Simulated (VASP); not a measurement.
# ZrSe2 in VASP: single point with PBE+D3(BJ)

Aim: the single point of ZrSe2 with PBE+D3(BJ).

Everything below comes from runs of VASP 6.6.1. Logs are shortened: lines on timing, memory, paths and dates and some standing lists are left out, and cuts for length are marked.

## (1) The structure

The cell holds a slab with vacuum, 3 atoms: a = 3.814 Å, b = 3.814 Å, c = 26.560 Å, α = 90.00°, β = 90.00°, γ = 120.00°.

The cell was built by a generator and needn't be a form met in nature.

## (2) Single point, PBE+D3(BJ)

The input, INCAR:

```
PREC = Accurate
ENCUT = 520
EDIFF = 1E-6
ISMEAR = 0
SIGMA = 0.04
LREAL = False
LASPH = True
NELM = 100
ALGO = Fast
ISIF = 2
LWAVE = False
LCHARG = False
LDIPOL = True
IDIPOL = 3
DIPOL = 0.5 0.5 0.335
GGA = PE
IVDW = 12
NBANDS = 19
```

The input, KPOINTS:

```
regular mesh
0
Gamma
  12 12 1
```

The input, POSCAR:

```
ZrSe2
1.0
    3.8141026579      0.0000000000      0.0000000000
   -1.9070513289      3.3031097944      0.0000000000
    0.0000000000      0.0000000000     26.5600000000
Se Zr
2 1
Direct
    0.3333333333      0.6666666667      0.2755657072
    0.6666666667      0.3333333333      0.3934050737
    0.0000000000      0.0000000000      0.3346003782
```

Potentials or basis: VASP PAW PBE potentials, release 64 (Se, Zr_sv).

Command:

```sh
$ cat potpaw_PBE.64/Se/POTCAR potpaw_PBE.64/Zr_sv/POTCAR > POTCAR
$ mpirun -np 1 vasp_std > vasp.out
```

OUTCAR:

```text
PREC = Accurate
   ENCUT = 520
   EDIFF = 1E-6
   ISMEAR = 0
   LREAL = False
   LASPH = True
   NELM = 100
   ISIF = 2
   GGA = PE
   IVDW = 12
 IVDW          = 12

 ion  position               nearest neighbor table
   1  0.333  0.667  0.276-   3 2.70   3 2.70   3 2.70
   2  0.667  0.333  0.393-   3 2.70   3 2.70   3 2.70
   3  0.000  0.000  0.335-   2 2.70   2 2.70   2 2.70   1 2.70   1 2.70   1 2.70

  LATTYP: Found a hexagonal cell.
 ALAT       =     3.8141026579
 C/A-ratio  =     6.9636300808

  Lattice vectors:

 A1 = (   3.8141026579,   0.0000000000,   0.0000000000)
 A2 = (  -1.9070513289,   3.3031097944,   0.0000000000)
 A3 = (   0.0000000000,   0.0000000000,  26.5600000000)

Analysis of symmetry for initial positions (statically):
=====================================================================
 Subroutine PRICEL returns:
 Original cell was already a primitive cell.

 Routine SETGRP: Setting up the symmetry group for a
 hexagonal supercell.

 Subroutine GETGRP returns: Found  6 space group operations
 (whereof  6 operations were pure point group operations)
 out of a pool of 24 trial point group operations.

The static configuration has the point symmetry C_3v.

Analysis of symmetry for dynamics (positions and initial velocities):
=====================================================================
 Subroutine PRICEL returns:
 Original cell was already a primitive cell.

 Routine SETGRP: Setting up the symmetry group for a
 hexagonal supercell.

 Subroutine GETGRP returns: Found  6 space group operations
 (whereof  6 operations were pure point group operations)
 out of a pool of 24 trial point group operations.

The dynamic configuration has the point symmetry C_3v.

 Subroutine INISYM returns: Found  6 space group operations
 (whereof  6 operations are pure point group operations),
 and found     1 'primitive' translations

----------------------------------------------------------------------------------------

                                     Primitive cell

  volume of cell :     334.6135

  direct lattice vectors                    reciprocal lattice vectors
     3.814102658  0.000000000  0.000000000     0.262184868  0.151372504  0.000000000
    -1.907051329  3.303109794  0.000000000     0.000000000  0.302745008  0.000000000
     0.000000000  0.000000000 26.560000000     0.000000000  0.000000000  0.037650602

  length of vectors
     3.814102658  3.814102658 26.560000000     0.302745008  0.302745008  0.037650602

  position of ions in fractional coordinates (direct lattice)
     0.333333333  0.666666667  0.275565707
     0.666666667  0.333333333  0.393405074
     0.000000000  0.000000000  0.334600378

  ion indices of the primitive-cell ions
   primitive index   ion index
                 1           1
                 2           2
                 3           3

----------------------------------------------------------------------------------------

 KPOINTS: regular mesh

Automatic generation of k-mesh.
 Grid dimensions read from file:
 generate k-points for:   12   12    1

 Generating k-lattice:

  Cartesian coordinates                     Fractional coordinates (reciprocal lattice)
     0.021848739  0.012614375  0.000000000     0.083333333 -0.000000000  0.000000000
     0.000000000  0.025228751  0.000000000     0.000000000  0.083333333  0.000000000
     0.000000000  0.000000000  0.037650602     0.000000000  0.000000000  1.000000000

  Length of vectors
     0.025228751  0.025228751  0.037650602

  Shift w.r.t. Gamma in fractional coordinates (k-lattice)
     0.000000000  0.000000000  0.000000000

 Subroutine IBZKPT returns following result:
 ===========================================

 Found     19 irreducible k-points:

 Following reciprocal coordinates:
            Coordinates               Weight
  0.000000  0.000000  0.000000      1.000000
  0.083333  0.000000  0.000000      6.000000
  0.166667 -0.000000  0.000000      6.000000
  0.250000 -0.000000  0.000000      6.000000
  0.333333 -0.000000  0.000000      6.000000
  0.416667 -0.000000  0.000000      6.000000
[... 11 lines left out ...]
  0.333333  0.250000  0.000000     12.000000
  0.333333  0.333333  0.000000      2.000000
   k-points           NKPTS =     19   k-points in BZ     NKDIM =     19   number of bands    NBANDS=     19
   number of dos      NEDOS =    301   number of ions     NIONS =      3
   total plane-waves  NPLWV = 156800
   dimension x,y,z NGX =    28 NGY =   28 NGZ =  200
   dimension x,y,z NGXF=    56 NGYF=   56 NGZF=  400
   ions per type =               2   1
   NGX,Y,Z   is equivalent  to a cutoff of  12.20, 12.20, 12.52 a.u.
   NGXF,Y,Z  is equivalent  to a cutoff of  24.41, 24.41, 25.04 a.u.
 SYSTEM =  unknown system
   PREC   = accura    normal or accurate (medium, high low for compatibility)
   ISTART =      0    job   : 0-new  1-cont  2-samecut
   ICHARG =      2    charge: 1-file 2-atom 10-const
   ISPIN  =      1    spin polarized calculation?
   LNONCOLLINEAR =      F non collinear calculations
   LSORBIT =      F    spin-orbit coupling
   LASPH  =      T    aspherical Exc in radial PAW
   ENCUT  =  520.0 eV  38.22 Ry    6.18 a.u.   7.09  7.09 49.38*2*pi/ulx,y,z
   NELM   =    100;   NELMIN=  2; NELMDL= -5     # of ELM steps
   EDIFF  = 0.1E-05   stopping-criterion for ELM
   LREAL  =      F    real-space projection
   EDIFFG = 0.1E-04   stopping-criterion for IOM
   NSW    =      0    number of steps for IOM
   IBRION =     -1    ionic relax: 0-MD 1-quasi-New 2-CG
   NFREE  =      0    steps in history (QN), initial steepest desc. (CG)
   ISIF   =      2    stress and relaxation
   ISYM   =      2    0-nonsym 1-usesym 2-fastsym
   POTIM  = 0.5000    time-step for ionic-motion
   TEBEG  =    0.0;   TEEND  =   0.0 temperature during run
   PSTRESS=    0.0 pullay stress
   NELECT =      24.0000    total number of electrons
   NUPDOWN=      -1.0000    fix difference up-down
   EMIN   =  10.00;   EMAX   =-10.00  energy-range for DOS
   EFERMI =   0.00;   METHOD = LEGACY
   ISMEAR =     0;   SIGMA  =   0.04  broadening in eV -4-tet -1-fermi 0-gaus
   EFERMI_NEDOS =   21; number of points for ismear=-14 and -15
   IALGO  =     68    algorithm
   IMIX   =      4    mixing-type and parameters
     AMIX     =   0.40;   BMIX     =  1.00
     AMIX_MAG =   1.60;   BMIX_MAG =  1.00
  volume/ion in A,a.u.               =     111.54       752.69
  Fermi-wavevector in a.u.,A,eV,Ry     =   0.680191  1.285374  6.294865  0.462660
  Thomas-Fermi vector in A             =   1.758609
   LORBIT       =      0    0 simple, 1 ext, 2 COOP (PROOUT), +10 PAW based schemes
   GGA     = PE    functional components
   LHFCALC =     F    Hartree Fock is set to
   AEXX    =    0.0000 exact exchange contribution
   IVDW    =    12    specifies the selected vdW correction
   LEPSILON=     F    determine dielectric tensor
   LRPA    =     F    only Hartree local field effects (RPA)
 non-spin polarized calculation
 RMM-DIIS sequential band-by-band and
 Gauss-broadening in eV      SIGMA  =   0.04
  energy-cutoff  :      520.00
  volume of cell :      334.61
 maximum number of plane-waves:      9057
   NGX = 15   NGY = 15   NGZ = 99

 dipolmoment           0.000000      0.000000      0.000000 electrons x Angstroem

 number of electron      24.0000002 magnetization

 dipolmoment           0.000000      0.000000     -0.001014 electrons x Angstroem

 Free energy of the ion-electron system (eV)
  ---------------------------------------------------
  ext. energy  EPLUGINS =         0.00000000
  ---------------------------------------------------
  free energy    TOTEN  =       -19.59252445 eV

  energy without entropy =      -19.59252445  energy(sigma->0) =      -19.59252445

 E-fermi :  -3.1431     XC(G=0):  -2.5759

 val. band max:       -3.3993690243   @ k =   0.0000   0.0000   0.0000
 cond. band min:      -2.8232015864   @ k =   0.5000  -0.0000   0.0000
 fundamental gap:      0.5761674380
 Fermi energy:        -3.1430523020

 k-point     1 :       0.0000    0.0000    0.0000
  band No.  band energies     occupation
      1     -52.8385      2.00000
      2     -30.8730      2.00000
      3     -30.7688      2.00000
      4     -30.7688      2.00000
      5     -16.2662      2.00000
      6     -15.3705      2.00000
[... 11 lines left out ...]
     18       1.9036      0.00000
     19       2.0214      0.00000

 k-point     2 :       0.0833    0.0000    0.0000
  band No.  band energies     occupation
      1     -52.8378      2.00000
      2     -30.8704      2.00000
      3     -30.7804      2.00000
      4     -30.7713      2.00000
      5     -16.2067      2.00000
      6     -15.3698      2.00000
[... 11 lines left out ...]
     18       1.4032      0.00000
     19       2.0606      0.00000

 k-point     3 :       0.1667   -0.0000    0.0000
  band No.  band energies     occupation
      1     -52.8358      2.00000
      2     -30.8631      2.00000
      3     -30.8120      2.00000
      4     -30.7781      2.00000
      5     -16.0408      2.00000
      6     -15.3669      2.00000
[... 11 lines left out ...]
     18       1.9645      0.00000
     19       2.3694      0.00000

 k-point     4 :       0.2500   -0.0000    0.0000
  band No.  band energies     occupation
      1     -52.8330      2.00000
      2     -30.8581      2.00000
      3     -30.8498      2.00000
      4     -30.7874      2.00000
      5     -15.8082      2.00000
      6     -15.3561      2.00000
[... 297 lines left out ...]
     18       3.7251      0.00000
     19       3.8518      0.00000

 k-point    18 :       0.3333    0.2500    0.0000
  band No.  band energies     occupation
      1     -52.8264      2.00000
      2     -30.9075      2.00000
      3     -30.8575      2.00000
      4     -30.8289      2.00000
      5     -15.3073      2.00000
      6     -15.2135      2.00000
[... 11 lines left out ...]
     18       3.8143      0.00000
     19       4.0177      0.00000

 k-point    19 :       0.3333    0.3333    0.0000
  band No.  band energies     occupation
      1     -52.8261      2.00000
      2     -30.8861      2.00000
      3     -30.8857      2.00000
      4     -30.8277      2.00000
      5     -15.2503      2.00000
      6     -15.2324      2.00000
[... 11 lines left out ...]
     18       4.0615      0.00000
     19       4.6849      0.00000

------------------------ aborting loop because EDIFF is reached ----------------------------------------

 vacuum level on the upper side and lower side of the slab       (xc-potential included)        -0.014         0.000

 Edisp (eV)   -0.79670

 E8    (eV) :    -0.3824

  FORCE on cell =-STRESS in cart. coord.  units (eV):
  Direction    XX          YY          ZZ          XY          YZ          ZX
  --------------------------------------------------------------------------------------
  -------------------------------------------------------------------------------------
  Total      -0.87035    -0.87035     0.10232    -0.00000     0.00000    -0.00000
  in kB      -4.16736    -4.16736     0.48990    -0.00000     0.00000    -0.00000
  external pressure =       -2.61 kB  Pullay stress =        0.00 kB

 VOLUME and BASIS-vectors are now :
 -----------------------------------------------------------------------------
  energy-cutoff  :      520.00
  volume of cell :      334.61
      direct lattice vectors                 reciprocal lattice vectors
     3.814102658  0.000000000  0.000000000     0.262184868  0.151372504  0.000000000
    -1.907051329  3.303109794  0.000000000     0.000000000  0.302745008  0.000000000
     0.000000000  0.000000000 26.560000000     0.000000000  0.000000000  0.037650602

 POSITION                                       TOTAL-FORCE (eV/Angst)
 -----------------------------------------------------------------------------------
     -0.00000      2.20207      7.31903        -0.000000      0.000000     -0.017224
      1.90705      1.10104     10.44884        -0.000000      0.000000      0.057355
      0.00000      0.00000      8.88699         0.000000     -0.000000     -0.040131
 -----------------------------------------------------------------------------------
    total drift:                                0.000000     -0.000000      0.000164

  FREE ENERGIE OF THE ION-ELECTRON SYSTEM (eV)
  ---------------------------------------------------
  free  energy   TOTEN  =       -20.3892259267 eV

  energy  without entropy=      -20.3892259267  energy(sigma->0) =      -20.38922593

 vacuum level on the upper side and lower side of the slab         2.253         2.268
```

It took 3.2 min on 1 thread of Intel Xeon Platinum 8488C (Sapphire Rapids), shared host; peak memory 0.45 GiB.

Results:

```yaml
Free_energy: -20.3892 eV
Largest_force: 0.057 eV/Å
Band_gap_on_the_k_mesh: 0.58 eV, indirect (least direct gap 1.14 eV)
Dispersion_energy_per_atom: -0.266 eV
```

Forces on the atoms (eV/Å):
```
Se   0.000  0.000 -0.017
Se   0.000  0.000  0.057
Zr   0.000  0.000 -0.040
```
